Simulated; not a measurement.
AlB2N3: computed properties

Theory: DFT PBE, scalar-relativistic, plane waves, PAW.

Settings: cutoff 420 eV, Γ-centred mesh 18×18×2 on the computed 12-atom cell, Gaussian smearing of 0.10 eV; no spin polarisation.

The structure is relaxed at this level of theory with its symmetry kept, and needn't be the ground state of this composition.

```
CELL_PARAMETERS angstrom
2.71219 0.00000 0.00000
-1.35610 2.34883 0.00000
0.00000 0.00000 26.94441
ATOMIC_POSITIONS crystal
Al 0.66667 0.33333 0.83891
Al 0.66667 0.33333 0.16109
B 0.66667 0.33333 0.50000
B 0.33333 0.66667 0.66619
B 0.33333 0.66667 0.00000
B 0.33333 0.66667 0.33381
N 0.00000 0.00000 0.81923
N 0.00000 0.00000 0.18077
N 0.00000 0.00000 0.50000
N 0.00000 0.00000 0.66611
N 0.00000 0.00000 0.00000
N 0.00000 0.00000 0.33389
```

| Property | Result |
| --- | --- |
| Space group | P-6m2 (No. 187) |
| Volume per atom | 14.30 Å³ |
| Formation energy from the elements' standard states (uncorrected) | -0.477 eV/atom |
| Kohn–Sham band gap | none (metal) |
| Density of states at the Fermi level | 0.2 states/eV per cell |
| Orbital (Löwdin) character within 0.5 eV of the Fermi level | N 2p 84 % |

The cell holds layers, chains or molecules and no dispersion correction was added, so their binding is poorly described.

Another cell of AlB2N3 relaxed alike, in P-1, lies 0.58 eV/atom lower, so this cell isn't the stable form at this level.

The cell was found from a structure generator's guess, not taken from experiment. Löwdin shares on free-atom orbitals overweight diffuse shells.

Wall-clock times with 12 atoms in the input, where recorded: PBE cell relaxation (2 runs), 1.7 to 4.9 min each; PBE single point, 3.6 min. They ran on one thread of Arm Neoverse V1. Launch command: `dft run input.yaml --threads 1 --pin off --max-ram 2560MiB --backend cpu --events-out ev --progress --plain --runs-dir out`. Each time covers all that its run computed. The hosts were shared, and the program was a development build.
